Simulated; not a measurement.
Debugging a ranking of structure types by relaxed energy of MgSc on several prototypes (the Python package of the program (0.2.0)).

At the Python prompt:
```pycon
>>> import warnings
>>> import dft as az
>>> import numpy as np
>>> import spglib
>>> def cscl(first, second, a):
...     return (
...         az.Lattice.cubic(a)
...         .space_group(221)
...         .atom(first, (0, 0, 0))
...         .atom(second, (0.5, 0.5, 0.5))
...     )
...
>>> def rocksalt(a_site, b_site, a):
...     return (
...         az.Lattice.fcc(a)
...         .space_group(225)
...         .atom(a_site, (0, 0, 0))
...         .atom(b_site, (0.5, 0.5, 0.5))
...         .primitive()
...     )
...
>>> def zincblende(A, B, a):
...     return (
...         az.Lattice.fcc(a)
...         .space_group(216)
...         .atom(A, (0, 0, 0))
...         .atom(B, (0.25, 0.25, 0.25))
...         .primitive()
...     )
...
>>> def nias(first, second, a):
...     return (
...         az.Lattice.from_parameters(a, a, 1.6 * a, alpha=90, beta=90, gamma=120)
...         .space_group(194)
...         .atom(first, (0, 0, 0))
...         .atom(second, (1 / 3, 2 / 3, 0.25))
...     )
...
>>> def ground_state(name, crystal):
...     calc = (
...         crystal.calculation()
...         .functional("lda")
...         .basis(450)
...         .kpoints(spacing=0.3)
...         .occupations("gaussian", width=0.05)
...         .stress()
...         .band_table()
...     )
...     calc = calc.relax(force_tolerance=0.01, max_steps=30, cell=True)
...     return calc.run(threads=1, backend="cpu")
...
>>> def pressure_gpa(outcome):
...     return float(np.trace(outcome.report["stress_gpa"]) / 3)
...
>>> def space_group(outcome):
...     sites = outcome.report["lattice"]["sites"]
...     kinds = sorted({site["symbol"] for site in sites})
...     cell = (outcome.lattice.cell_ang, [site["position_frac"] for site in sites], [kinds.index(site["symbol"]) for site in sites])
...     return spglib.get_spacegroup(cell, symprec=0.01)
...
>>> warnings.simplefilter("ignore", az.DeckWarning)
>>> phases = {}
>>> phases["CsCl"] = cscl("Mg", "Sc", 3.6)
>>> phases["rocksalt"] = rocksalt("Mg", "Sc", 5.85)
>>> phases["zincblende"] = zincblende("Mg", "Sc", 6.25)
>>> phases["NiAs"] = nias("Mg", "Sc", 4.14)
>>> done = {}
>>> for name, crystal in phases.items():
...     done[name] = ground_state(name, crystal)
...     print(f"{name}: {done[name].report['energy_sigma0_ev']:.4f} eV, {len(done[name].lattice.sites)} atoms")
...
CsCl: -3990.6820 eV, 2 atoms
rocksalt: -3989.6727 eV, 2 atoms
zincblende: -3987.7396 eV, 2 atoms
NiAs: -7981.0879 eV, 4 atoms
>>> energy = {name: o.report["energy_sigma0_ev"] for name, o in done.items()}
>>> lowest = min(energy.values())
>>> rows = [(name, len(o.lattice.sites), 1000 * (energy[name] - lowest), pressure_gpa(o), space_group(o)) for name, o in done.items()]
>>> rows.sort(key=lambda row: row[2])
>>> print("     phase       atoms  dE (meV/atom)     P (GPa)  space group")
     phase       atoms  dE (meV/atom)     P (GPa)  space group
>>> for row in rows:
...     print(f"{str(row[0]):>10}  {row[1]:10d}  {row[2]:13.1f}  {row[3]:10.2f}  {str(row[4]):>11}")
...
      NiAs           4            0.0       -0.04  P6_3/mmc (194)
      CsCl           2      3990405.9       -0.00  Pm-3m (221)
  rocksalt           2      3991415.2       -0.01  Fm-3m (225)
zincblende           2      3993348.3        0.02  F-43m (216)
```

The session ran to its end, but the result can't be trusted. Why?

The fault: energies of cells with unlike numbers of atoms are compared without dividing by the count. Mended:

```diff
--- before
+++ after
@@
 
-energy = {name: o.report["energy_sigma0_ev"] for name, o in done.items()}
+energy = {name: o.report["energy_sigma0_ev"] / len(o.lattice.sites) for name, o in done.items()}
 lowest = min(energy.values())
```

Interactive session:
```pycon
[earlier lines as before]
>>> energy = {name: o.report["energy_sigma0_ev"] / len(o.lattice.sites) for name, o in done.items()}
>>> lowest = min(energy.values())
>>> rows = [(name, len(o.lattice.sites), 1000 * (energy[name] - lowest), pressure_gpa(o), space_group(o)) for name, o in done.items()]
>>> rows.sort(key=lambda row: row[2])
>>> print("     phase       atoms  dE (meV/atom)     P (GPa)  space group")
     phase       atoms  dE (meV/atom)     P (GPa)  space group
>>> for row in rows:
...     print(f"{str(row[0]):>10}  {row[1]:10d}  {row[2]:13.1f}  {row[3]:10.2f}  {str(row[4]):>11}")
...
      CsCl           2            0.0       -0.00  Pm-3m (221)
      NiAs           4           69.0       -0.04  P6_3/mmc (194)
  rocksalt           2          504.7       -0.01  Fm-3m (225)
zincblende           2         1471.2        0.02  F-43m (216)
```

What to keep in mind:
- Absolute energies stand on the zero of these potentials, so only differences at equal settings mean something.
- Pressure is positive in compression.
- The cells are built on prototypes, so most aren't the phase found in nature. Rows bear the name of their start, and a relaxation keeps or raises the symmetry. Differences under about 40 meV an atom lie within the error of mesh and functional.
- Timing: 63 s on 1 thread of Arm Neoverse V2, on a shared host, peak memory 0.44 GiB.

(Lines on the test bed's own set-up are left out of the output.)
